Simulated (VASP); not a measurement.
# Zn2TeS (P-4m2) in VASP: notebook

The runs below take Zn2TeS through single point, relaxation of cell and atoms, with PBE, r2SCAN.

Program: VASP 6.6.1. These are calculated values, not measurements. Logs are shortened: lines on timing, memory, paths and dates and some standing lists are left out, and cuts for length are marked.

## 1. Starting point

The structure is tetragonal, space group P-4m2 (No. 115). The conventional cell has a = 4.121 Å, b = 4.121 Å, c = 5.792 Å, α = 90.00°, β = 90.00°, γ = 90.00°. S (site symmetry -4m2) is surrounded by 4 Zn at 2.42 Å. Around Zn (site symmetry 2mm) lie 2 S at 2.42 Å and 2 Te at 2.63 Å. Te (site symmetry -4m2) has 4 Zn at 2.63 Å as nearest neighbours.

The cell was built by a generator and needn't be a form met in nature.

## 2. Single point, PBE

Input file INCAR:

```
  ALGO = Normal
  EDIFF = 1E-7
  ENCUT = 520
  GGA = PE
  ISIF = 2
  ISMEAR = -1
  LASPH = True
  LCHARG = True
  LELF = True
  LREAL = False
  LVHAR = True
  LWAVE = False
  NBANDS = 26
  NELM = 100
  PREC = Accurate
  SIGMA = 0.02
```

Input file KPOINTS:

```
k-points
0
Gamma
  6 6 4
```

Input file POSCAR:

```
Zn2TeS
1.0
    4.1210112522      0.0000000000      0.0000000000
    0.0000000000      4.1210112522      0.0000000000
    0.0000000000      0.0000000000      5.7920699586
S Zn Te
1 2 1
Direct
    0.0000000000      0.0000000000      0.0000000000
    0.0000000000      0.5000000000      0.7808223888
    0.5000000000      0.0000000000      0.2191776112
    0.5000000000      0.5000000000      0.5000000000
```

Potentials or basis: VASP PAW PBE potentials, release 64 (S, Zn, Te).

On the command line:

```sh
$ cat potpaw_PBE.64/S/POTCAR potpaw_PBE.64/Zn/POTCAR potpaw_PBE.64/Te/POTCAR > POTCAR
$ mpirun -np 1 vasp_std > vasp.out
```

OUTCAR:

```text
EDIFF = 1E-7
   ENCUT = 520
   GGA = PE
   ISIF = 2
   ISMEAR = -1
   LASPH = True
   LREAL = False
   NELM = 100
   PREC = Accurate

 ion  position               nearest neighbor table
   1  0.000  0.000  0.000-   2 2.42   3 2.42   2 2.42   3 2.42
   2  0.000  0.500  0.781-   1 2.42   1 2.42   4 2.63   4 2.63
   3  0.500  0.000  0.219-   1 2.42   1 2.42   4 2.63   4 2.63
   4  0.500  0.500  0.500-   2 2.63   3 2.63   3 2.63   2 2.63

  LATTYP: Found a simple tetragonal cell.
 ALAT       =     4.1210112522
 C/A-ratio  =     1.4054972443

  Lattice vectors:

 A1 = (   4.1210112522,   0.0000000000,   0.0000000000)
 A2 = (   0.0000000000,   4.1210112522,   0.0000000000)
 A3 = (   0.0000000000,   0.0000000000,   5.7920699586)

Analysis of symmetry for initial positions (statically):
=====================================================================
 Subroutine PRICEL returns:
 Original cell was already a primitive cell.

 Routine SETGRP: Setting up the symmetry group for a
 simple tetragonal supercell.

 Subroutine GETGRP returns: Found  8 space group operations
 (whereof  8 operations were pure point group operations)
 out of a pool of 16 trial point group operations.

The static configuration has the point symmetry D_2d.

Analysis of symmetry for dynamics (positions and initial velocities):
=====================================================================
 Subroutine PRICEL returns:
 Original cell was already a primitive cell.

 Routine SETGRP: Setting up the symmetry group for a
 simple tetragonal supercell.

 Subroutine GETGRP returns: Found  8 space group operations
 (whereof  8 operations were pure point group operations)
 out of a pool of 16 trial point group operations.

The dynamic configuration has the point symmetry D_2d.

 Subroutine INISYM returns: Found  8 space group operations
 (whereof  8 operations are pure point group operations),
 and found     1 'primitive' translations

----------------------------------------------------------------------------------------

                                     Primitive cell

  volume of cell :      98.3652

  direct lattice vectors                    reciprocal lattice vectors
     4.121011252  0.000000000  0.000000000     0.242658886  0.000000000  0.000000000
     0.000000000  4.121011252  0.000000000     0.000000000  0.242658886  0.000000000
     0.000000000  0.000000000  5.792069959     0.000000000  0.000000000  0.172649848

  length of vectors
     4.121011252  4.121011252  5.792069959     0.242658886  0.242658886  0.172649848

  position of ions in fractional coordinates (direct lattice)
     0.000000000  0.000000000  0.000000000
     0.000000000  0.500000000  0.780822389
     0.500000000  0.000000000  0.219177611
     0.500000000  0.500000000  0.500000000

  ion indices of the primitive-cell ions
   primitive index   ion index
                 1           1
                 2           2
                 3           3
                 4           4

----------------------------------------------------------------------------------------

 KPOINTS: k-points

Automatic generation of k-mesh.
 Grid dimensions read from file:
 generate k-points for:    6    6    4

 Generating k-lattice:

  Cartesian coordinates                     Fractional coordinates (reciprocal lattice)
     0.040443148  0.000000000  0.000000000     0.166666667  0.000000000  0.000000000
     0.000000000  0.040443148  0.000000000     0.000000000  0.166666667  0.000000000
     0.000000000  0.000000000  0.043162462     0.000000000  0.000000000  0.250000000

  Length of vectors
     0.040443148  0.040443148  0.043162462

  Shift w.r.t. Gamma in fractional coordinates (k-lattice)
     0.000000000  0.000000000  0.000000000

 Subroutine IBZKPT returns following result:
 ===========================================

 Found     30 irreducible k-points:

 Following reciprocal coordinates:
            Coordinates               Weight
  0.000000  0.000000  0.000000      1.000000
  0.166667  0.000000  0.000000      4.000000
  0.333333  0.000000  0.000000      4.000000
  0.500000  0.000000  0.000000      2.000000
  0.166667  0.166667  0.000000      4.000000
  0.333333  0.166667  0.000000      8.000000
[... 16 lines left out ...]
  0.333333  0.000000  0.500000      4.000000
  0.500000  0.000000  0.500000      2.000000
 [... further k-points ...]
   k-points           NKPTS =     30   k-points in BZ     NKDIM =     30   number of bands    NBANDS=     26
   number of dos      NEDOS =    301   number of ions     NIONS =      4
   total plane-waves  NPLWV =  49152
   dimension x,y,z NGX =    32 NGY =   32 NGZ =   48
   dimension x,y,z NGXF=    64 NGYF=   64 NGZF=   96
   ions per type =               1   2   1
   NGX,Y,Z   is equivalent  to a cutoff of  12.91, 12.91, 13.78 a.u.
   NGXF,Y,Z  is equivalent  to a cutoff of  25.82, 25.82, 27.55 a.u.
 SYSTEM =  unknown system
[... 59 lines left out ...]
 Fermi energy:         3.1525296810

 k-point     1 :       0.0000    0.0000    0.0000
  band No.  band energies     occupation
      1     -10.2161      2.00000
      2      -8.1830      2.00000
      3      -4.0711      2.00000
      4      -4.0711      2.00000
      5      -4.0685      2.00000
      6      -3.9822      2.00000
[... 18 lines left out ...]
     25      11.3556      0.00000
     26      12.7818      0.00000

 k-point     2 :       0.1667    0.0000    0.0000
  band No.  band energies     occupation
      1     -10.1361      2.00000
      2      -8.1384      2.00000
      3      -4.0673      2.00000
      4      -4.0615      2.00000
      5      -4.0348      2.00000
      6      -3.9704      2.00000
[... 18 lines left out ...]
     25      11.5051      0.00000
     26      11.5796      0.00000

 k-point     3 :       0.3333    0.0000    0.0000
  band No.  band energies     occupation
      1      -9.9627      2.00000
      2      -8.0504      2.00000
      3      -4.0398      2.00000
      4      -4.0077      2.00000
      5      -3.9907      2.00000
      6      -3.9593      2.00000
[... 18 lines left out ...]
     25      10.4027      0.00000
     26      10.8418      0.00000

 k-point     4 :       0.5000    0.0000    0.0000
  band No.  band energies     occupation
      1      -9.8680      2.00000
      2      -8.0079      2.00000
      3      -4.0266      2.00000
      4      -3.9790      2.00000
      5      -3.9483      2.00000
      6      -3.9155      2.00000
[... 18 lines left out ...]
     25       9.6081      0.00000
     26       9.8088      0.00000

 k-point     5 :       0.1667    0.1667    0.0000
  band No.  band energies     occupation
      1     -10.0613      2.00000
      2      -8.0830      2.00000
      3      -4.0750      2.00000
      4      -4.0414      2.00000
      5      -4.0042      2.00000
      6      -3.9557      2.00000
[... 18 lines left out ...]
     25      10.1230      0.00000
     26      10.6569      0.00000

 k-point     6 :       0.3333    0.1667    0.0000
  band No.  band energies     occupation
      1      -9.9006      2.00000
      2      -7.9689      2.00000
      3      -4.0551      2.00000
      4      -3.9941      2.00000
      5      -3.9633      2.00000
      6      -3.9360      2.00000
[... 427 lines left out ...]
 k-point    21 :       0.0000    0.0000    0.5000
  band No.  band energies     occupation
      1     -10.1000      2.00000
      2      -8.3988      2.00000
      3      -4.0713      2.00000
      4      -4.0214      2.00000
      5      -4.0214      2.00000
      6      -4.0159      2.00000
[... 18 lines left out ...]
     25      10.1483      0.00000
     26      10.3489      0.00000

 k-point    22 :       0.1667    0.0000    0.5000
  band No.  band energies     occupation
      1     -10.0418      2.00000
      2      -8.3004      2.00000
      3      -4.0422      2.00000
      4      -4.0255      2.00000
      5      -4.0103      2.00000
      6      -3.9584      2.00000
[... 18 lines left out ...]
     25       9.3778      0.00000
     26       9.9171      0.00000

 k-point    23 :       0.3333    0.0000    0.5000
  band No.  band energies     occupation
      1      -9.9195      2.00000
      2      -8.0848      2.00000
      3      -4.0350      2.00000
      4      -4.0081      2.00000
      5      -3.9691      2.00000
      6      -3.9422      2.00000
[... 18 lines left out ...]
     25       9.4369      0.00000
     26      11.0398      0.00000

 k-point    24 :       0.5000    0.0000    0.5000
  band No.  band energies     occupation
      1      -9.8550      2.00000
      2      -7.9654      2.00000
      3      -4.0404      2.00000
      4      -3.9965      2.00000
      5      -3.9578      2.00000
      6      -3.9494      2.00000
[... 18 lines left out ...]
     25       9.9658      0.00000
     26      11.3444      0.00000

 [... further k-points ...]

------------------------ aborting loop because EDIFF is reached ----------------------------------------

  FORCE on cell =-STRESS in cart. coord.  units (eV):
  Direction    XX          YY          ZZ          XY          YZ          ZX
  --------------------------------------------------------------------------------------
  -------------------------------------------------------------------------------------
  Total        0.0872053      0.0872053      0.0777151      0.0000000      0.0000000     -0.0000000
  in kB        1.4204042      1.4204042      1.2658279      0.0000000      0.0000000     -0.0000000
  external PRESSURE =       1.3688787 kB  Pullay stress =       0.0000000 kB

 VOLUME and BASIS-vectors are now :
 -----------------------------------------------------------------------------
  energy-cutoff  :      520.00
  volume of cell :       98.37
      direct lattice vectors                 reciprocal lattice vectors
     4.121011252  0.000000000  0.000000000     0.242658886  0.000000000  0.000000000
     0.000000000  4.121011252  0.000000000     0.000000000  0.242658886  0.000000000
     0.000000000  0.000000000  5.792069959     0.000000000  0.000000000  0.172649848

 POSITION                                       TOTAL-FORCE (eV/Angst)
 -----------------------------------------------------------------------------------
      0.00000      0.00000      0.00000        -0.000000     -0.000000      0.000000
      0.00000      2.06051      4.52258         0.000000     -0.000000     -0.002819
      2.06051      0.00000      1.26949        -0.000000     -0.000000      0.002819
      2.06051      2.06051      2.89603        -0.000000      0.000000      0.000000
 -----------------------------------------------------------------------------------
    total drift:                                0.000000      0.000000      0.000000

  FREE ENERGIE OF THE ION-ELECTRON SYSTEM (eV)
  ---------------------------------------------------
  free  energy   TOTEN  =       -11.7843899666 eV

  energy  without entropy=      -11.7843899666  energy(sigma->0) =      -11.78438997
```

Run time: 26 s. Hardware: 1 thread of Intel Xeon 6975P-C (Granite Rapids), shared host; peak memory 0.26 GiB.

What came out:

* Free energy: -11.7844 eV
* Pressure: 0.1 GPa
* Band gap on the k mesh: 0.89 eV, direct

Forces in eV/Å, atoms in the order of the input:
```
S    0.000  0.000  0.000
Zn   0.000  0.000 -0.003
Zn   0.000  0.000  0.003
Te   0.000  0.000  0.000
```

Levels at points of the mesh, in eV from the valence-band top:
| k point | band 14 | band 15 | band 16 | band 17 | band 18 | band 19 | band 20 | band 21 | band 22 | band 23 |
| --- | --- | --- | --- | --- | --- | --- | --- | --- | --- | --- |
| (0.00, 0.00, 0.00) | -2.59 | -2.59 | -0.33 | 0.00 | 0.00 | 0.89 | 2.76 | 3.05 | 5.15 | 5.17 |
| (0.50, 0.00, 0.00) | -4.19 | -2.70 | -2.59 | -1.94 | -0.30 | 3.00 | 4.19 | 4.93 | 5.31 | 6.43 |
| (0.50, 0.50, 0.00) | -4.98 | -2.73 | -2.28 | -2.28 | -1.86 | 2.38 | 2.85 | 2.85 | 2.91 | 8.60 |
| (0.00, 0.00, 0.50) | -2.82 | -2.22 | -2.22 | -0.68 | -0.68 | 2.80 | 3.20 | 3.71 | 4.35 | 6.86 |
| (0.50, 0.00, 0.50) | -5.05 | -1.92 | -1.21 | -1.00 | -0.22 | 1.58 | 2.75 | 5.45 | 5.55 | 5.86 |
| (0.50, 0.50, 0.50) | -4.88 | -3.00 | -2.87 | -2.87 | -2.58 | 4.59 | 4.59 | 4.69 | 5.37 | 6.40 |

Caveat: spin-orbit coupling is left out, which moves the levels of the heavy elements. PBE gaps usually lie below the measured ones, often by a third to a half.

## 3. Relaxation of cell and atoms, PBE

This run uses another cell than the first one, of 20.57 Å³/atom, 0.836 times its volume.

Input file INCAR:

```
ALGO = Normal
EDIFF = 1E-7
EDIFFG = -0.005
ENCUT = 600
GGA = PE
IBRION = 2
ISIF = 3
ISMEAR = -1
LASPH = T
LCHARG = F
LREAL = F
LWAVE = F
NELM = 100
NSW = 80
PREC = Accurate
SIGMA = 0.02
```

KPOINTS is that of step 2.

Input file POSCAR:

```
Zn2TeS
1.0
    3.8749294738      0.0000000000      0.0000000000
    0.0000000000      3.8749294738      0.0000000000
    0.0000000000      0.0000000000      5.4799778150
S Zn Te
1 2 1
Direct
    0.0000000000      0.0000000000      0.0000000000
    0.0000000000      0.5000000000      0.7500000000
    0.5000000000      0.0000000000      0.2500000000
    0.5000000000      0.5000000000      0.5000000000
```

Potentials or basis: VASP PAW PBE potentials, release 64 (S, Zn, Te).

On the command line:

```sh
$ cat potpaw_PBE.64/S/POTCAR potpaw_PBE.64/Zn/POTCAR potpaw_PBE.64/Te/POTCAR > POTCAR
$ mpirun -np 1 vasp_std > vasp.out
```

Wall time 2.5 min (1 thread of Intel Xeon 6975P-C (Granite Rapids), shared host); peak memory 0.27 GiB.

The run converged. Its results:

- Free energy: -11.7820 eV
- Relaxed volume: 24.66 Å³/atom
- Relaxed cell: a = 4.125 Å, b = 4.125 Å, c = 5.798 Å, α = 90.00°, β = 90.00°, γ = 90.00°
- Space group after relaxing (to 0.05 Å): P-4m2 (No. 115)
- Energy gained by relaxing: 273.4 meV/atom
- Ionic steps: 10
- Pressure after relaxing: 0.0 GPa
- Band gap on the k mesh: 0.89 eV, direct

Forces in eV/Å, atoms in the order of the input:
```
S    0.000  0.000  0.000
Zn   0.000  0.000  0.002
Zn   0.000  0.000 -0.002
Te   0.000  0.000  0.000
```

The path:
| step | energy change (eV) | largest force (eV/Å) | pressure (GPa) | volume (Å³) |
| --- | --- | --- | --- | --- |
| 1 | 0.0000 | 2.4668 | 17.23 | 82.28 |
| 2 | -0.8602 | 0.2274 | -4.87 | 111.53 |
| 3 | -1.0233 | 0.6887 | -0.83 | 101.17 |
| 4 | -1.0658 | 0.4497 | -0.42 | 99.91 |
| 5 | -1.0922 | 0.0169 | 0.51 | 97.76 |
| 6 | -1.0924 | 0.0509 | 0.40 | 97.93 |
| 7 | -1.0933 | 0.0096 | -0.16 | 98.90 |
| 8 | -1.0935 | 0.0067 | -0.01 | 98.63 |
| 9 | -1.0935 | 0.0058 | -0.01 | 98.64 |
| 10 | -1.0935 | 0.0024 | -0.01 | 98.63 |

Final structure:
```
S Zn Te
1.0
     4.12451    0.00000    0.00000
     0.00000    4.12451    0.00000
     0.00000    0.00000    5.79774
S Zn Te
1 2 1
Direct
  0.00000 0.00000 0.00000
  0.00000 0.50000 0.78064
  0.50000 0.00000 0.21936
  0.50000 0.50000 0.50000
```

Levels at points of the mesh, in eV from the valence-band top:
| k point | band 15 | band 16 | band 17 | band 18 | band 19 | band 20 | band 21 | band 22 |
| --- | --- | --- | --- | --- | --- | --- | --- | --- |
| (0.00, 0.00, 0.00) | -2.58 | -0.32 | 0.00 | 0.00 | 0.89 | 2.76 | 3.05 | 5.16 |
| (0.50, 0.00, 0.00) | -2.69 | -2.58 | -1.93 | -0.30 | 3.00 | 4.18 | 4.93 | 5.31 |
| (0.50, 0.50, 0.00) | -2.72 | -2.27 | -2.27 | -1.86 | 2.39 | 2.85 | 2.85 | 2.91 |
| (0.00, 0.00, 0.50) | -2.21 | -2.21 | -0.67 | -0.67 | 2.81 | 3.21 | 3.71 | 4.35 |
| (0.50, 0.00, 0.50) | -1.90 | -1.20 | -0.99 | -0.22 | 1.58 | 2.75 | 5.45 | 5.55 |
| (0.50, 0.50, 0.50) | -2.98 | -2.86 | -2.86 | -2.57 | 4.59 | 4.59 | 4.69 | 5.37 |

Caveat: the volume moved by over 15 % at a fixed basis, so the end points are rough; spin-orbit coupling is left out, which moves the levels of the heavy elements.

## 4. Single point, r2SCAN

This run uses another cell than the first one, of 23.85 Å³/atom, 0.970 times its volume.

Input file POSCAR:

```
Zn2TeS
1.0
    4.0824694025      0.0000000000      0.0000000000
    0.0000000000      4.0824694025      0.0000000000
    0.0000000000      0.0000000000      5.7243019652
S Zn Te
1 2 1
Direct
    0.0000000000      0.0000000000      0.0000000000
    0.0000000000      0.5000000000      0.7813421489
    0.5000000000      0.0000000000      0.2186578511
    0.5000000000      0.5000000000      0.5000000000
```

Input file INCAR.step1:

```
PREC = Accurate ; ENCUT = 520
ISMEAR = -1 ; SIGMA = 0.02
LREAL = False ; LASPH = True
NELM = 100 ; NBANDS = 26
GGA = PE ; ALGO = Normal
EDIFF = 1E-4 ; LWAVE = True
LCHARG = False
```

Input file INCAR.step2:

```
PREC = Accurate ; ENCUT = 520
EDIFF = 1E-6 ; ISMEAR = -1
SIGMA = 0.02 ; LREAL = False
LASPH = True ; NELM = 100
ALGO = Normal ; ISIF = 2
LWAVE = False ; LCHARG = False
METAGGA = R2SCAN ; LMIXTAU = True
NBANDS = 26 ; ISTART = 1
```

Input file KPOINTS:

```
Automatic mesh
0
Gamma
  6 6 4
```

On the command line:

```sh
$ cat potpaw_PBE.64/S/POTCAR potpaw_PBE.64/Zn/POTCAR potpaw_PBE.64/Te/POTCAR > POTCAR
$ cp INCAR.step1 INCAR
$ mpirun -np 1 vasp_std > vasp.out
$ cp INCAR.step2 INCAR
$ mpirun -np 1 vasp_std > vasp.out
```

Run time: 93 s. Hardware: 1 thread of Intel Xeon 6975P-C (Granite Rapids), shared host; peak memory 0.25 GiB.

The run converged. Its results:

```
Free energy            : -54.0488 eV
Pressure               : 0.1 GPa
Largest force          : 0.006 eV/Å
Band gap on the k mesh : 1.41 eV, direct
```

Forces in eV/Å, atoms in the order of the input:
```
S    0.000  0.000  0.000
Zn   0.000  0.000 -0.006
Zn   0.000  0.000  0.006
Te   0.000  0.000  0.000
```

Levels at points of the mesh, in eV from the valence-band top:
```csv
k point,band 16,band 17,band 18,band 19,band 20,band 21
"(0.00, 0.00, 0.00)",-0.34,0.00,0.00,1.41,3.07,3.44
"(0.50, 0.00, 0.00)",-2.76,-2.09,-0.33,3.47,4.78,5.32
"(0.50, 0.50, 0.00)",-2.45,-2.45,-2.02,2.60,3.15,3.19
"(0.00, 0.00, 0.50)",-2.40,-0.73,-0.73,3.20,3.51,4.20
"(0.50, 0.00, 0.50)",-1.29,-1.07,-0.24,2.01,3.34,5.80
"(0.50, 0.50, 0.50)",-3.08,-3.08,-2.79,5.00,5.17,5.17
```

Caveat: the PAW data sets were made with another functional, which shifts forces and pressure a little; spin-orbit coupling is left out, which moves the levels of the heavy elements. r2SCAN opens gaps a little over a GGA but as a rule still falls short of measured ones.

## 5. Summary

```csv
task,level,cell,cutoff (eV),gap on the mesh (eV),pressure (GPa)
single point,PBE,"P-4m2, 24.59 Å³/atom",520,0.89,0.1
relaxation of cell and atoms,PBE,relaxed,600,0.89,0.0
single point,r2SCAN,"P-4m2, 23.85 Å³/atom",520,1.41,0.1
```

Alike in all rows: potentials or basis VASP PAW PBE potentials, release 64 (S, Zn, Te); no spin polarisation; k mesh 6 × 6 × 4; smearing fermi-dirac 0.02 eV.

Caveats: spin-orbit coupling is left out, which moves the levels of the heavy elements; the volume moved by over 15 % at a fixed basis, so the end points are rough (some runs); the PAW data sets were made with another functional, which shifts forces and pressure a little (some runs).

Total energies depend on the potentials used, so only differences within one code and one set of settings carry meaning.
